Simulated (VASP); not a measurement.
# H on Co(0001): binding against coverage, part 10 of 12

Aim: adsorption energy and work function of H on Co(0001) from low coverage to a full layer.

VASP 6.6.1, plane waves and PAW; the level of theory is named at each step.

Still holding for the runs below: The magnetic state follows from one typed start and may not be the lowest.

So far. Step 17 (Surface relaxation, cell 3 x 3, k-mesh 6×6×1): The run ended after 6 ionic steps, 0.067 eV below its first step, once the forces on the free atoms met EDIFFG = -0.03. Step 18 (The vacuum level, cell 3 x 3, k-mesh 6×6×1): The vacuum level lies 4.94 eV above the Fermi level at the upper face; both faces agree, as the slab has next to no dipole.

### Step 19. Relaxing the adsorbate, coverage 1/9, k-mesh 6×6×1

This step: PBE, spin-polarised from a ferromagnetic start; plane waves and PAW (Co, H) (VASP 6.6.1).

System of this step: Co27H (Co(0001)). The cell holds 28 atoms: 27 Co and 1 H. Its edges and angles: a = 7.464 Å, b = 7.464 Å, c = 19.025 Å, α = 90.0°, β = 90.0°, γ = 60.0°. It derives from Co. 1 H over fcc sites of a 3 x 3 cell of Co(0001). Vacuum lies along c.

Input file INCAR:

```
SYSTEM = Co27H
PREC = Normal
ENCUT = 320
EDIFF = 1E-05
NELM = 120
ISMEAR = 1
SIGMA = 0.15
LREAL = Auto
ALGO = Fast
GGA = PE
NBANDS = 176
ISPIN = 2
MAGMOM = 2 2 2 2 2 2 2 2 2 2 2 2 2 2 2 2 2 2 2 2 2 2 2 2 2 2 2 0
LASPH = .TRUE.
LMAXMIX = 4
LORBIT = 11
LWAVE = .FALSE.
LCHARG = .FALSE.
KPAR = 4
NCORE = 2
IBRION = 2
NSW = 45
ISIF = 2
EDIFFG = -0.03
POTIM = 0.4
MAXMIX = 40
IDIPOL = 3
LDIPOL = .TRUE.
DIPOL = 0.5 0.5 0.503
```

Input file POSCAR:

```
Co27H
1.0
    7.4640153633      0.0000000000      0.0000000000
    3.7320076816      6.4640269189      0.0000000000
    0.0000000000      0.0000000000     19.0246253011
Co H
27 1
Selective dynamics
Direct
    0.0000000000      0.0000000000      0.3942259000  F F F
    0.3333333300      0.0000000000      0.3942259000  F F F
    0.6666666700      0.0000000000      0.3942259000  F F F
    0.0000000000      0.3333333300      0.3942259000  F F F
    0.3333333300      0.3333333300      0.3942259000  F F F
    0.6666666700      0.3333333300      0.3942259000  F F F
    0.0000000000      0.6666666700      0.3942259000  F F F
    0.3333333300      0.6666666700      0.3942259000  F F F
    0.6666666700      0.6666666700      0.3942259000  F F F
    0.8888888900      0.2222222200      0.4980394900  T T T
    0.2222222200      0.2222222200      0.4980394900  T T T
    0.5555555600      0.2222222200      0.4980394900  T T T
    0.8888888900      0.5555555600      0.4980394900  T T T
    0.2222222200      0.5555555600      0.4980394900  T T T
    0.5555555600      0.5555555600      0.4980394900  T T T
    0.8888888900      0.8888888900      0.4980394900  T T T
    0.2222222200      0.8888888900      0.4980394900  T T T
    0.5555555600      0.8888888900      0.4980394900  T T T
    0.0000000000      0.0000000000      0.6019508500  T T T
    0.3333333300      0.0000000000      0.6019508500  T T T
    0.6666666700      0.0000000000      0.6019508500  T T T
    0.0000000000      0.3333333300      0.6019508500  T T T
    0.3333333300      0.3333333300      0.6019508500  T T T
    0.6666666700      0.3333333300      0.6019508500  T T T
    0.0000000000      0.6666666700      0.6019508500  T T T
    0.3333333300      0.6666666700      0.6019508500  T T T
    0.6666666700      0.6666666700      0.6019508500  T T T
    0.1111111100      0.1111111100      0.6440016100  T T T
```

Input file KPOINTS:

```
Automatic mesh
0
Gamma
6 6 1
0 0 0
```

PAW data sets: Co and H (PBE family, release 64).

Command:

```console
> mpirun -np 8 vasp_std
```

Output:

```text
[banner, memory and clock lines left out]
running    8 mpi-ranks, on    1 nodes
[...]
LDA part: xc-table for (Slater+PW92), standard interpolation
 POSCAR, INCAR and KPOINTS ok, starting setup
[...]
entering main loop
       N       E                     dE             d eps       ncg     rms          rms(c)
DAV:   1     0.155324331781E+04    0.15532E+04   -0.79591E+04  4952   0.978E+02
DAV:   2    -0.867821263267E+02   -0.16400E+04   -0.15261E+04  4928   0.285E+02
DAV:   3    -0.204067641634E+03   -0.11729E+03   -0.10727E+03  5312   0.107E+02
DAV:   4    -0.206979275950E+03   -0.29116E+01   -0.28841E+01  5264   0.191E+01
[...]
RMM:  37    -0.181034362972E+03   -0.16635E-04   -0.24591E-06  2813   0.349E-03    0.428E-03
RMM:  38    -0.181034376434E+03   -0.13463E-04   -0.11890E-06  2744   0.292E-03    0.207E-03
RMM:  39    -0.181034382192E+03   -0.57572E-05   -0.40800E-07  1799   0.184E-03
   1 F= -.18103438E+03 E0= -.18102633E+03  d E =-.181034E+03  mag=    44.1694
[... from here on, the cycles between the ionic steps are left out ...]
   2 F= -.18107845E+03 E0= -.18107063E+03  d E =-.440683E-01  mag=    44.2060
   3 F= -.18108719E+03 E0= -.18107958E+03  d E =-.528042E-01  mag=    44.2321
   4 F= -.18109473E+03 E0= -.18108720E+03  d E =-.754813E-02  mag=    44.2565
   5 F= -.18110496E+03 E0= -.18109762E+03  d E =-.177773E-01  mag=    44.3101
   6 F= -.18110256E+03 E0= -.18109567E+03  d E =-.153781E-01  mag=    44.4168
   7 F= -.18110765E+03 E0= -.18110048E+03  d E =-.204615E-01  mag=    44.3533
   8 F= -.18111421E+03 E0= -.18110700E+03  d E =-.656175E-02  mag=    44.3822
   9 F= -.18111533E+03 E0= -.18110812E+03  d E =-.768274E-02  mag=    44.3965
  10 F= -.18111540E+03 E0= -.18110820E+03  d E =-.775656E-02  mag=    44.4000
  11 F= -.18111642E+03 E0= -.18110927E+03  d E =-.101873E-02  mag=    44.4089
  12 F= -.18111701E+03 E0= -.18110992E+03  d E =-.160898E-02  mag=    44.4212
[...]
reached required accuracy - stopping structural energy minimisation
```

The job ended after 34 min (8 MPI ranks of AMD EPYC 7R43, shared host; peak memory 4.3 GiB).

From OUTCAR (step 19):

```text
  Total      -13.5671971    -13.5671971      0.1797033      0.0000000      0.0000000      0.0000000
  in kB      -23.6814845    -23.6814845      0.3136713      0.0000000      0.0000000      0.0000000
  external PRESSURE =     -15.6830992 kB  Pullay stress =       0.0000000 kB

 POSITION                                       TOTAL-FORCE (eV/Angst)
 -----------------------------------------------------------------------------------
      0.00000      0.00000      7.50000        -0.000438     -0.000253      0.006365
      2.48801      0.00000      7.50000         0.000438     -0.000253      0.006365
      4.97601      0.00000      7.50000         0.000000     -0.017796     -0.021686
      1.24400      2.15468      7.50000        -0.000000      0.000506      0.006365
      3.73201      2.15468      7.50000        -0.008126     -0.004692     -0.041098
      6.22001      2.15468      7.50000         0.008126     -0.004692     -0.041098
      2.48801      4.30935      7.50000        -0.015412      0.008898     -0.021686
      4.97601      4.30935      7.50000        -0.000000      0.009383     -0.041098
      7.46402      4.30935      7.50000         0.015412      0.008898     -0.021686
      7.46423      1.43633      9.47619         0.011083     -0.006399      0.024952
      2.48780      1.43633      9.47619        -0.011083     -0.006399      0.024952
      4.97601      1.43629      9.47012         0.000000     -0.007922      0.001969
      8.70802      3.58682      9.47338        -0.000000      0.007483     -0.010507
      3.73187      3.59121      9.47012        -0.006861      0.003961      0.001969
[...]
-----------------------------------------------------------------------------------
    total drift:                                0.000015      0.000008      0.073663

  FREE ENERGIE OF THE ION-ELECTRON SYSTEM (eV)
  ---------------------------------------------------
  free  energy   TOTEN  =      -181.1170134432 eV

  energy  without entropy=     -181.0957365195  energy(sigma->0) =     -181.10992114

 magnetization (x)
# of ion       s       p       d       tot
------------------------------------------
    1       -0.011  -0.044   1.752   1.697
    2       -0.011  -0.044   1.752   1.697
    3       -0.011  -0.045   1.751   1.695
    4       -0.011  -0.044   1.752   1.697
    5       -0.012  -0.045   1.758   1.701
    6       -0.012  -0.045   1.758   1.701
    7       -0.011  -0.045   1.751   1.695
    8       -0.012  -0.045   1.758   1.701
    9       -0.011  -0.045   1.751   1.695
   10       -0.016  -0.058   1.730   1.656
   11       -0.016  -0.058   1.730   1.656
   12       -0.019  -0.058   1.700   1.624
   13       -0.017  -0.057   1.692   1.618
[...]
--------------------------------------------------
tot         -0.374  -1.312  46.639  44.954

[... 3 parts as in an earlier step ...]

[... 1 further part left out ...]
[key lines of the parts left out:]
E-fermi :   0.0301
```

Spin moment in the PAW sphere by element, in μB:

```csv
element,atoms,mean,spread (r.m.s.),least,largest
Co,27,1.67,0.05,1.58,1.72
H,1,-0.01,0.00,-0.01,-0.01
```

The atoms farthest from the mean of their element:

```csv
atom,"x, y, z (Å)",spin moment in the PAW sphere (μB)
Co22,"1.24, 2.17, 11.48",1.58
Co20,"2.50, -0.01, 11.48",1.58
Co19,"-0.01, -0.01, 11.48",1.58
Co26,"4.98, 4.30, 11.44",1.72
Co24,"6.22, 2.16, 11.44",1.72
Co23,"3.74, 2.16, 11.44",1.72
Co16,"9.96, 5.75, 9.47",1.62
Co13,"8.71, 3.59, 9.47",1.62
```

The run ended after 12 ionic steps, 0.083 eV below its first step, once the forces on the free atoms met EDIFFG = -0.03.

### Step 20. The vacuum level with the adsorbate, coverage 1/9, k-mesh 6×6×1

Edit INCAR of step 19 so:

```diff
@@ -3,3 +3,3 @@
 ENCUT = 320
-EDIFF = 1E-05
+EDIFF = 1E-06
 NELM = 120
@@ -20,10 +20,6 @@
 NCORE = 2
-IBRION = 2
-NSW = 45
-ISIF = 2
-EDIFFG = -0.03
-POTIM = 0.4
-MAXMIX = 40
 IDIPOL = 3
 LDIPOL = .TRUE.
-DIPOL = 0.5 0.5 0.503
+DIPOL = 0.5 0.5 0.504
+LVHAR = .TRUE.
+LVACPOTAV = .TRUE.
```

Input file POSCAR:

```
Co27H
1.0
    7.4640153633      0.0000000000      0.0000000000
    3.7320076816      6.4640269189      0.0000000000
    0.0000000000      0.0000000000     19.0246253011
Co H
27 1
Selective dynamics
Direct
    0.0000000000      0.0000000000      0.3942259000  F F F
    0.3333333300      0.0000000000      0.3942259000  F F F
    0.6666666700      0.0000000000      0.3942259000  F F F
    0.0000000000      0.3333333300      0.3942259000  F F F
    0.3333333300      0.3333333300      0.3942259000  F F F
    0.6666666700      0.3333333300      0.3942259000  F F F
    0.0000000000      0.6666666700      0.3942259000  F F F
    0.3333333300      0.6666666700      0.3942259000  F F F
    0.6666666700      0.6666666700      0.3942259000  F F F
    0.8889263777      0.2222034761      0.4981010178  T T T
    0.2222034761      0.2222034761      0.4981010178  T T T
    0.5555678906      0.2221975588      0.4977824030  T T T
    0.8892222540      0.5548888320      0.4979537538  T T T
    0.2221975588      0.5555678906      0.4977824030  T T T
    0.5555678906      0.5555678906      0.4977824030  T T T
    0.8892222540      0.8892222540      0.4979537538  T T T
    0.2222034761      0.8889263777      0.4981010178  T T T
    0.5548888320      0.8892222540      0.4979537538  T T T
    0.9991969273      0.9991969273      0.6032204031  T T T
    0.3349394754      0.9991969273      0.6032204031  T T T
    0.6668530189      0.9996273023      0.6012959211  T T T
    0.9991969273      0.3349394754      0.6032204031  T T T
    0.3336922881      0.3336922881      0.6014463741  T T T
    0.6659487538      0.3336922881      0.6014463741  T T T
    0.9996273023      0.6668530189      0.6012959211  T T T
    0.3336922881      0.6659487538      0.6014463741  T T T
    0.6668530189      0.6668530189      0.6012959211  T T T
    0.1111111100      0.1111111100      0.6538446418  T T T
```

KPOINTS is that of step 19.

Command:

```console
> mpirun -np 8 vasp_std
```

Output:

```text
[... set-up lines as in an earlier step ...]
 entering main loop
       N       E                     dE             d eps       ncg     rms          rms(c)
DAV:   1     0.155167768501E+04    0.15517E+04   -0.79574E+04  4952   0.977E+02
DAV:   2    -0.871663819596E+02   -0.16388E+04   -0.15250E+04  4936   0.285E+02
DAV:   3    -0.204078277319E+03   -0.11691E+03   -0.10686E+03  5280   0.106E+02
DAV:   4    -0.206999773234E+03   -0.29215E+01   -0.28936E+01  5288   0.191E+01
[...]
RMM:  40    -0.181117012371E+03   -0.30677E-05   -0.23798E-07  3183   0.129E-03    0.101E-03
RMM:  41    -0.181117013470E+03   -0.10989E-05   -0.84412E-08  2950   0.890E-04    0.833E-04
RMM:  42    -0.181117013720E+03   -0.25022E-06   -0.53766E-08  2577   0.687E-04
 [... a notice as in an earlier step ...]

   1 F= -.18111701E+03 E0= -.18110992E+03  d E =-.212762E-01  mag=    44.4214
```

Wall time 8.8 min (8 MPI ranks); peak memory 3.9 GiB; 56 min of CPU time.

From OUTCAR (step 20):

```text
  Total      -13.5507332    -13.5507332      0.1970848      0.0000000      0.0000000      0.0000000
  in kB      -23.6527468    -23.6527468      0.3440107      0.0000000      0.0000000      0.0000000
  external PRESSURE =     -15.6538277 kB  Pullay stress =       0.0000000 kB

 POSITION                                       TOTAL-FORCE (eV/Angst)
 -----------------------------------------------------------------------------------
      0.00000      0.00000      7.50000        -0.000437     -0.000252      0.006403
      2.48801      0.00000      7.50000         0.000437     -0.000252      0.006403
      4.97601      0.00000      7.50000         0.000000     -0.017857     -0.021584
      1.24400      2.15468      7.50000        -0.000000      0.000504      0.006403
      3.73201      2.15468      7.50000        -0.008152     -0.004706     -0.040991
      6.22001      2.15468      7.50000         0.008152     -0.004706     -0.040991
      2.48801      4.30935      7.50000        -0.015465      0.008928     -0.021584
      4.97601      4.30935      7.50000        -0.000000      0.009413     -0.040991
      7.46402      4.30935      7.50000         0.015465      0.008928     -0.021584
      7.46423      1.43633      9.47619         0.010942     -0.006317      0.024716
      2.48780      1.43633      9.47619        -0.010942     -0.006317      0.024716
      4.97601      1.43629      9.47012         0.000000     -0.007865      0.001837
      8.70802      3.58682      9.47338        -0.000000      0.007519     -0.010565
      3.73187      3.59121      9.47012        -0.006812      0.003933      0.001837
[...]
-----------------------------------------------------------------------------------
    total drift:                                0.000015      0.000008      0.073224

  FREE ENERGIE OF THE ION-ELECTRON SYSTEM (eV)
  ---------------------------------------------------
  free  energy   TOTEN  =      -181.1170137204 eV

  energy  without entropy=     -181.0957375561  energy(sigma->0) =     -181.10992167

 magnetization (x)
# of ion       s       p       d       tot
------------------------------------------
    1       -0.011  -0.044   1.751   1.697
    2       -0.011  -0.044   1.751   1.697
    3       -0.011  -0.045   1.751   1.695
    4       -0.011  -0.044   1.751   1.697
    5       -0.012  -0.045   1.758   1.701
    6       -0.012  -0.045   1.758   1.701
    7       -0.011  -0.045   1.751   1.695
    8       -0.012  -0.045   1.758   1.701
    9       -0.011  -0.045   1.751   1.695
   10       -0.016  -0.058   1.730   1.656
   11       -0.016  -0.058   1.730   1.656
   12       -0.019  -0.058   1.700   1.624
   13       -0.017  -0.057   1.692   1.618
[...]
--------------------------------------------------
tot         -0.374  -1.312  46.639  44.954

[... 2 parts as in an earlier step ...]

[... 1 further part left out ...]
[key lines of the parts left out:]
E-fermi :   0.0303
```

Zero at the Fermi level. Table of planar average of the electrostatic potential by height:

height (Å), planar average of the electrostatic potential (eV) and a bar from the least value:
```
        0        5.0 ##############################
        1        5.0 ##############################
        2        5.0 ##############################
        3        5.0 ##############################
        4        4.9 ##############################
        5        4.9 ##############################
        6        3.9 ############################
        7       -9.1 ###
        8       -9.2 ###
        9      -10.4 #
       10       -8.5 #####
       11      -10.9 
       12       -7.5 ######
       13        3.9 ############################
       14        4.9 ##############################
       15        5.0 ##############################
       16        5.0 ##############################
       17        5.0 ##############################
       18        5.0 ##############################
```

At the end the adsorbate's closest contact with the slab is H-Co at 1.74 Å, 1.45 Å to the side of the slab's atom, and its lowest atom lies 0.96 Å above the highest atom of the slab.

The vacuum level lies 4.96 eV above the Fermi level at the upper face; both faces agree, as the slab has next to no dipole.

The program found no field-free point at its default tolerance, and its printed vacuum level lies off the flat part of the planar average, by -0.02 eV at the upper face; the levels here are read from the flat part.

(Part 10 of 12 ends here.)

[Lines on the potential files, build, host, timing and source positions are cut from VASP's logs without a mark.]

[Logs are printed without paths, hosts, clocks, repeated set-up lines and the standing remarks that a program may print on its own settings, such as how far it seeks lower states.]

[Hosts, paths, dates, database ids (printed as entryN), source tags and the programs' standing remarks are cut or masked in the printed files.]

[Runs that stopped without an error message from VASP are left out.]

[In band tables of VASP the shares of atoms and orbitals are scaled to a sum of 1 inside the atoms' spheres.]
